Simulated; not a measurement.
Theory: DFT PBE, scalar-relativistic, plane waves, PAW. Settings: cutoff 420 eV, Γ-centred meshes spaced at most about 0.3 Å⁻¹, and about 0.25 Å⁻¹ or finer for metals (2π included), Gaussian smearing. No spin polarisation.

Temperature and zero-point effects are left out.

Compare these two cells of Si₄B, each relaxed at this level.

1.

Space group P6/mmm (No. 191). a = 4.923 Å, b = 4.923 Å, c = 3.929 Å, α = 90.00°, β = 90.00°, γ = 120.00°
| atom | site | symmetry | x | y | z |
| --- | --- | --- | --- | --- | --- |
| Si | 3f | mmm | 0.5000 | 0.0000 | 0.0000 |
| Si | 1b | 6/mmm | 0.0000 | 0.0000 | 0.5000 |
| B | 1a | 6/mmm | 0.0000 | 0.0000 | 0.0000 |

2.

Space group P6/mmm (No. 191). a = 5.092 Å, b = 5.092 Å, c = 3.848 Å, α = 90.00°, β = 90.00°, γ = 120.00°
```tsv
atom	site	symmetry	x	y	z
Si	3f	mmm	0.5000	0.0000	0.0000
Si	1a	6/mmm	0.0000	0.0000	0.0000
B	1b	6/mmm	0.0000	0.0000	0.5000
```

**Question.** Which placement of the atoms is lower in energy, and by how much?

**Answer.** Cell 1 is lower, by 79 meV/atom. The two share one framework of sites and differ in which element sits where. Cell 1 has space group P6/mmm (No. 191), 16.5 Å³/atom and no gap on its mesh; cell 2 has space group P6/mmm (No. 191), 17.3 Å³/atom and no gap. Counting Si atoms around B (those within 1.25 times the shortest such distance or 1.15 times the sum of covalent radii, 1.27 where that leaves under three; a plus sign parts nearer from farther groups), cell 1 has B 2+6 and cell 2 has B 2. Cell 1 and cell 2 both hold Si–Si nets. The denser one is the lower, and pressure would at first widen the difference. Even the lower one lies +1.02 eV/atom against the reference forms of the elements (uncorrected), so neither is stable at this level. In cell 1, around Si on a site of symmetry mmm lie 4 Si at 2.46 Å and 2 B at 2.46 Å; Si on a site of symmetry 6/mmm is surrounded by 2 B at 1.96 Å; B has 2 Si at 1.96 Å and 6 Si at 2.46 Å. In cell 2, around Si on a site of symmetry mmm lie 6 Si at 2.55 Å; around Si on a site of symmetry 6/mmm lie 2 B at 1.92 Å and 6 Si at 2.55 Å; around B lie 2 Si at 1.92 Å. Both come from invented guesses. The lowest form computed isn't among them: it has Si and B ordered on diamond sites, space group I4_1/a (No. 88), 17.0 Å³/atom and lies 0.88 eV/atom below the best shown.
